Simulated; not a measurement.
Eigenvalues along a path: YTl

```yaml
crystal:
  lattice:
    - [3.79908, 0.00000, 0.00000]
    - [0.00000, 3.79908, 0.00000]
    - [0.00000, 0.00000, 3.79908]
  atoms:
    - { symbol: Y, position: [0.50000, 0.50000, 0.50000] }
    - { symbol: Tl, position: [0.00000, 0.00000, 0.00000] }
```

The cell comes from a relaxation on PAW files under the same functional, begun from a database entry that needn't be the ground state.

All numbers are PBE results (non-relativistic) from the program, with a Γ-centred 11×11×11 k mesh, Fermi–Dirac smearing of 0.05 eV, no spin polarisation. Methods: LAPW: all electrons, basis error target 0.5 meV/atom.

This run: no relativity.

Path points, in fractions of the reciprocal vectors: Γ (0.000, 0.000, 0.000), X (0.000, 0.500, 0.000), M (0.500, 0.500, 0.000), R (0.500, 0.500, 0.500). The distance column jumps between branches of the path. Levels in eV from the Fermi level; bands 21 to 36, counted from the lowest band of the run. The gap is zero, the pressure 3.64 GPa.

```
# k(1/Å) point b21 b22 b23 b24 b25 b26 b27 b28 b29 b30 b31 b32 b33 b34 b35 b36
0.000 Γ -22.51 -22.51 -22.51 -14.21 -14.21 -14.07 -14.07 -14.07 -7.61 -0.34 -0.34 3.05 3.05 3.05 3.21 3.21
0.103 - -22.52 -22.51 -22.51 -14.21 -14.21 -14.07 -14.07 -14.07 -7.56 -0.38 -0.33 2.57 2.57 2.92 3.21 3.73
0.207 - -22.55 -22.51 -22.51 -14.21 -14.19 -14.07 -14.07 -14.06 -7.42 -0.56 -0.30 2.07 2.07 2.67 3.20 4.36
0.310 - -22.58 -22.51 -22.51 -14.21 -14.15 -14.08 -14.08 -14.06 -7.17 -0.94 -0.26 1.62 1.62 2.58 3.19 5.02
0.413 - -22.62 -22.51 -22.51 -14.20 -14.11 -14.08 -14.08 -14.06 -6.84 -1.54 -0.21 1.24 1.24 2.74 3.18 5.72
0.517 - -22.66 -22.51 -22.51 -14.20 -14.09 -14.09 -14.07 -14.06 -6.42 -2.25 -0.16 0.93 0.93 3.12 3.17 6.45
0.620 - -22.70 -22.50 -22.50 -14.20 -14.09 -14.09 -14.06 -14.04 -5.94 -2.99 -0.11 0.71 0.71 3.16 3.61 6.93
0.724 - -22.72 -22.50 -22.50 -14.19 -14.10 -14.10 -14.05 -14.02 -5.44 -3.66 -0.08 0.57 0.57 3.15 4.07 6.71
0.827 X -22.73 -22.50 -22.50 -14.19 -14.10 -14.10 -14.05 -14.01 -5.14 -4.01 -0.06 0.53 0.53 3.15 4.28 6.63
0.930 - -22.72 -22.51 -22.50 -14.19 -14.10 -14.10 -14.06 -14.01 -5.13 -3.95 -0.03 0.45 0.57 3.09 4.28 6.65
1.034 - -22.72 -22.53 -22.50 -14.17 -14.12 -14.10 -14.07 -14.00 -5.09 -3.78 0.07 0.23 0.69 2.94 4.27 6.59
1.137 - -22.71 -22.56 -22.50 -14.16 -14.14 -14.11 -14.08 -13.99 -5.03 -3.49 -0.10 0.21 0.89 2.73 4.25 6.32
1.240 - -22.71 -22.60 -22.49 -14.16 -14.14 -14.12 -14.09 -13.97 -4.95 -3.12 -0.48 0.32 1.14 2.51 4.20 5.98
1.344 - -22.70 -22.63 -22.49 -14.18 -14.12 -14.12 -14.11 -13.94 -4.84 -2.67 -0.86 0.33 1.43 2.32 4.16 5.67
1.447 - -22.69 -22.66 -22.48 -14.20 -14.13 -14.12 -14.12 -13.92 -4.74 -2.19 -1.20 0.18 1.72 2.16 4.19 5.45
1.551 - -22.69 -22.68 -22.48 -14.21 -14.13 -14.13 -14.11 -13.90 -4.66 -1.73 -1.43 -0.10 1.95 2.07 4.27 5.31
1.654 M -22.69 -22.69 -22.48 -14.22 -14.13 -14.13 -14.11 -13.90 -4.63 -1.51 -1.51 -0.28 2.04 2.04 4.32 5.26
1.800 - -22.68 -22.68 -22.48 -14.21 -14.13 -14.13 -14.11 -13.91 -4.70 -1.78 -1.47 0.03 1.90 2.07 4.22 5.29
1.946 - -22.67 -22.66 -22.48 -14.18 -14.12 -14.12 -14.11 -13.95 -4.99 -2.02 -1.35 0.43 1.62 2.17 4.00 5.06
2.092 - -22.65 -22.64 -22.49 -14.15 -14.14 -14.11 -14.09 -14.00 -5.53 -1.86 -1.18 0.60 1.39 2.33 3.76 4.79
2.239 - -22.62 -22.60 -22.50 -14.16 -14.12 -14.10 -14.08 -14.06 -6.17 -1.37 -0.97 0.63 1.32 2.53 3.55 4.59
2.385 - -22.58 -22.57 -22.51 -14.18 -14.12 -14.10 -14.09 -14.07 -6.76 -0.78 -0.74 0.76 1.46 2.76 3.37 4.42
2.531 - -22.55 -22.54 -22.51 -14.20 -14.17 -14.08 -14.08 -14.06 -7.22 -0.54 -0.43 1.30 1.82 2.98 3.22 4.20
2.677 - -22.52 -22.52 -22.51 -14.21 -14.20 -14.07 -14.07 -14.06 -7.51 -0.39 -0.35 2.20 2.38 3.10 3.15 3.81
2.823 Γ -22.51 -22.51 -22.51 -14.21 -14.21 -14.07 -14.07 -14.07 -7.61 -0.34 -0.34 3.05 3.05 3.05 3.21 3.21
3.002 - -22.52 -22.52 -22.52 -14.20 -14.20 -14.07 -14.07 -14.07 -7.47 -0.38 -0.38 1.90 2.56 2.56 3.73 3.73
3.181 - -22.55 -22.54 -22.54 -14.17 -14.17 -14.08 -14.08 -14.07 -7.04 -0.49 -0.49 0.83 1.98 1.98 4.37 4.37
3.360 - -22.57 -22.57 -22.57 -14.11 -14.11 -14.10 -14.10 -14.10 -6.38 -0.69 -0.69 0.17 1.51 1.51 4.78 4.97
3.539 - -22.60 -22.60 -22.60 -14.13 -14.11 -14.11 -14.05 -14.05 -5.61 -1.06 -1.06 0.03 1.39 1.39 4.47 5.44
3.719 - -22.63 -22.63 -22.63 -14.16 -14.13 -14.13 -13.99 -13.99 -4.81 -1.58 -1.58 0.39 1.70 1.70 3.30 5.70
3.898 - -22.65 -22.65 -22.65 -14.17 -14.14 -14.14 -13.94 -13.94 -4.01 -2.07 -2.07 0.58 2.32 2.32 2.36 5.61
4.077 - -22.67 -22.67 -22.67 -14.15 -14.14 -14.14 -13.91 -13.91 -3.17 -2.41 -2.41 -0.52 3.10 3.11 3.11 5.04
4.256 R -22.68 -22.68 -22.68 -14.15 -14.15 -14.15 -13.89 -13.89 -2.53 -2.53 -2.53 -1.37 3.75 3.75 3.75 4.44
4.402 - -22.68 -22.67 -22.67 -14.15 -14.15 -14.14 -13.91 -13.90 -3.00 -2.47 -2.44 -0.74 3.15 3.15 3.60 4.61
4.548 - -22.68 -22.65 -22.65 -14.16 -14.14 -14.14 -13.94 -13.91 -3.66 -2.35 -2.18 0.35 2.27 2.38 3.23 4.67
4.694 - -22.69 -22.62 -22.62 -14.17 -14.13 -14.13 -13.99 -13.93 -4.20 -2.33 -1.77 1.42 1.68 1.69 2.95 4.63
4.840 - -22.69 -22.59 -22.59 -14.17 -14.13 -14.12 -14.05 -13.95 -4.60 -2.60 -1.24 1.08 1.64 1.67 3.60 4.52
4.987 - -22.71 -22.56 -22.55 -14.16 -14.12 -14.11 -14.10 -13.97 -4.87 -3.08 -0.65 0.59 1.27 2.10 4.41 4.92
5.133 - -22.72 -22.53 -22.53 -14.15 -14.13 -14.11 -14.08 -13.99 -5.03 -3.56 -0.08 0.23 0.89 2.65 4.32 6.27
5.279 - -22.72 -22.51 -22.51 -14.18 -14.11 -14.10 -14.06 -14.01 -5.12 -3.89 0.01 0.36 0.62 3.03 4.28 6.67
5.425 X -22.73 -22.50 -22.50 -14.19 -14.10 -14.10 -14.05 -14.01 -5.14 -4.01 -0.06 0.53 0.53 3.15 4.28 6.63
6.595 R -22.68 -22.68 -22.68 -14.15 -14.15 -14.15 -13.89 -13.89 -2.53 -2.53 -2.53 -1.37 3.75 3.75 3.75 4.44
6.698 - -22.68 -22.68 -22.67 -14.15 -14.15 -14.15 -13.90 -13.89 -2.80 -2.50 -2.50 -1.01 3.19 3.67 3.67 4.43
6.801 - -22.68 -22.68 -22.65 -14.16 -14.14 -14.14 -13.93 -13.89 -3.25 -2.41 -2.41 -0.29 2.39 3.46 3.46 4.42
6.905 - -22.68 -22.68 -22.62 -14.17 -14.14 -14.14 -13.96 -13.90 -3.67 -2.26 -2.26 0.57 1.63 3.16 3.16 4.40
7.008 - -22.68 -22.68 -22.58 -14.18 -14.14 -14.14 -14.00 -13.90 -4.02 -2.08 -2.08 0.97 1.52 2.84 2.84 4.38
7.111 - -22.68 -22.68 -22.54 -14.19 -14.14 -14.14 -14.04 -13.90 -4.28 -1.88 -1.88 0.44 2.52 2.53 2.53 4.36
7.215 - -22.69 -22.69 -22.51 -14.21 -14.14 -14.14 -14.08 -13.90 -4.48 -1.69 -1.69 0.05 2.27 2.27 3.54 4.34
7.318 - -22.69 -22.69 -22.49 -14.21 -14.13 -14.13 -14.10 -13.90 -4.59 -1.56 -1.56 -0.19 2.10 2.10 4.32 4.54
7.421 M -22.69 -22.69 -22.48 -14.22 -14.13 -14.13 -14.11 -13.90 -4.63 -1.51 -1.51 -0.28 2.04 2.04 4.32 5.26
```

Time and hardware: the run behind this (2 atoms in its input) took 14 s of wall time on one thread of Intel Xeon Platinum 8581C (Emerald Rapids), with a peak memory of 0.45 GiB. Command: `dft run input.yaml --threads 1 --pin off --max-ram 2048MiB --backend cpu --events-out ev --progress --plain --runs-dir out`. The host was shared, and the program was a development build.
